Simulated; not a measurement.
# CdH2 (H1 sheet): how the settings move a single-point run

How sensitive is a single-point run of CdH2 (H1 sheet) to its settings? A reference run comes first, then one run with altered input.

Computed with an electronic-structure code (reference: DFT, r2SCAN, all-electron LAPW, scalar-relativistic, unless a step's input says otherwise).

### Step 1. Starting point

The structure is hexagonal, space group P-6m2 (No. 187). Conventional cell: a = 3.272 Å, b = 3.272 Å, c = 18.536 Å, α = 90.00°, β = 90.00°, γ = 120.00°. Cd (site symmetry -6m2) has 6 H at 2.28 Å as nearest neighbours. H (site symmetry 3m) is surrounded by 3 Cd at 2.28 Å.

Coordinates:

```cif
data_structure
_symmetry_space_group_name_H-M 'P 1'
_symmetry_Int_Tables_number 1
_cell_length_a 3.2717
_cell_length_b 3.2717
_cell_length_c 18.5361
_cell_angle_alpha 90.000
_cell_angle_beta 90.000
_cell_angle_gamma 120.000
_cell_volume 171.83
loop_
_atom_site_label
_atom_site_type_symbol
_atom_site_fract_x
_atom_site_fract_y
_atom_site_fract_z
_atom_site_occupancy
Cd1 Cd 0.00000 0.00000 0.50000 1
H1 H 0.33333 0.66667 0.56841 1
H2 H 0.33333 0.66667 0.43159 1
```

### Step 2. The reference run

File input.yaml:

```yaml
crystal:
  lattice:
    - [3.2717321161, 0.0, 0.0]
    - [-1.635866058, 2.8334031269, 0.0]
    - [0.0, 0.0, 18.5361]
  atoms:
    - { symbol: Cd, position: [0.0, 0.0, 0.5] }
    - { symbol: H, position: [0.3333333333, 0.6666666667, 0.5684109359] }
    - { symbol: H, position: [0.3333333333, 0.6666666667, 0.4315890641] }
kpoints:
  mp_grid: { grid: [12, 12, 1] }
  band_path:
    path:
      - [0.0, 0.0, 0.0]
      - [0.5, 0.0, 0.0]
      - [0.3333333333, 0.3333333333, 0.0]
      - [0.0, 0.0, 0.0]
      - [0.0, 0.0, 0.5]
      - [0.5, 0.0, 0.5]
      - [0.3333333333, 0.3333333333, 0.5]
      - [0.0, 0.0, 0.5]
      - [0.5, 0.0, 0.5]
    npoints: 8
scf:
  occupations: { method: fermi_dirac, width: 0.02 }
hamiltonian:
  xc: r2scan
  pseudopotentials: { kind: all_electron, lapw: { basis_error: 0.001 } }
output:
  forces: true
  stress: true
  eigenvalues: true
efield:
  axis: 3
  amplitude: 0
  dipole_correction: true
```

Run with:

```sh
dft run input.yaml --threads 2 --pin off --max-ram 4096MiB --backend cpu --events-out ev --progress --plain --runs-dir out
```

### Step 3. Variant: occupations.width 0.1

input.yaml: that of step 2 with these lines changed.

```diff
@@ -24,3 +24,3 @@
 scf:
-  occupations: { method: fermi_dirac, width: 0.02 }
+  occupations: { method: fermi_dirac, width: 0.1 }
 hamiltonian:
```

**Question.** What will these runs give? Wanted: for each run, ending; energy change; gap; force.

As calculated:

| run | ending | energy change | gap (eV) | force (eV/Å) | cycles | time |
| --- | --- | --- | --- | --- | --- | --- |
| reference | converged | 0 | 0.00 | 0.19 | 8 | 16 s |
| 1: occupations.width 0.1 | converged | -0.1 meV/atom (σ→0) | 0.00 | 0.22 | 8 | 16 s |

Residual by cycle in the longest SCF loop of each run; runs are numbered as in the table. The quantity is the density residual dr2, in eV.

| cycle | reference | run 1 |
| --- | --- | --- |
| 1 | 1.97 | 1.97 |
| 2 | 0.077 | 0.0636 |
| 3 | 0.00465 | 0.0089 |
| 4 | 0.00129 | 0.0019 |
| 5 | 8.5e-5 | 1.7e-4 |
| 6 | 1.0e-6 | 2.3e-5 |
| 7 | 1.3e-8 | 3.5e-6 |
| 8 | 4.8e-10 | 5.5e-9 |

What this shows: Changing the smearing moves the energy by -0.1 meV/atom (σ→0 values), and the largest force goes from 0.19 to 0.22 eV/Å.

Run times: two timed runs behind this (inputs of 3 atoms) took 16 s of wall time each, on 2 threads of Arm Neoverse V2. The hosts were shared, so the times are rough. The program was a development build.
